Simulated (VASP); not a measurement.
The system is MoBr6.

```
Mo Br
1.0
     3.22500   -5.58500    0.00000
     3.22500    5.58500    0.00000
    -2.14779    0.00000    5.93322
Mo Br
1 6
Direct
  0.00000 0.00000 0.00000
  0.76500 0.76500 0.24300
  0.23500 0.23500 0.75700
  0.39700 0.08100 0.24300
  0.60300 0.91900 0.75700
  0.08100 0.39700 0.24300
  0.91900 0.60300 0.75700
```

The cell was built by a generator and needn't be a form met in nature.

- Program: VASP 6.6.1
- Task: relaxation of cell and atoms
- Functional: PBE
- Potentials or basis: VASP PAW PBE potentials, release 64 (Mo_sv, Br)
- Cutoff: 520 eV
- k mesh: 3 × 3 × 3
- Occupations: gaussian, width 0.15 eV
- Spin: no spin polarisation

At the start: pressure -0.1 GPa; volume 30.53 Å³/atom.

Problem. Where does the relaxation end?

Solution. Over 6 steps the energy falls by 16.6 meV/atom and the volume is 33.69 Å³/atom (+10.3 %); space group C2/m (No. 12, to 0.05 Å).

Step by step:
| step | energy change (eV) | largest force (eV/Å) | pressure (GPa) | volume (Å³) |
| --- | --- | --- | --- | --- |
| 1 | 0.0000 | 0.3425 | -0.05 | 213.73 |
| 2 | -0.0203 | 0.1169 | 0.82 | 213.43 |
| 3 | -0.0216 | 0.0362 | 1.04 | 213.31 |
| 4 | -0.0369 | 0.0338 | 1.08 | 215.50 |
| 5 | -0.0739 | 0.0232 | 0.72 | 222.14 |
| 6 | -0.1160 | 0.0307 | 0.20 | 235.83 |

Final structure:
```
Mo Br
1.0
     3.31892   -5.74198   -0.00989
     3.31892    5.74198   -0.00989
    -2.22853    0.00000    6.19397
Mo Br
1 6
Direct
  0.00000 0.00000 0.00000
  0.77268 0.77268 0.23060
  0.22732 0.22732 0.76940
  0.38215 0.07676 0.23125
  0.61785 0.92324 0.76875
  0.07676 0.38215 0.23125
  0.92324 0.61785 0.76875
```

Caveat: this functional lacks dispersion, which binds the layers, so the pressure and a relaxed spacing across them are unreliable.

The PBE cell relaxation behind this (7 atoms in its input) took 76 s of wall time on one MPI rank of Intel Xeon 6975P-C (Granite Rapids). The command was `mpirun -np 1 vasp_std > vasp.out`. The host was shared with other jobs, which can slow a run.
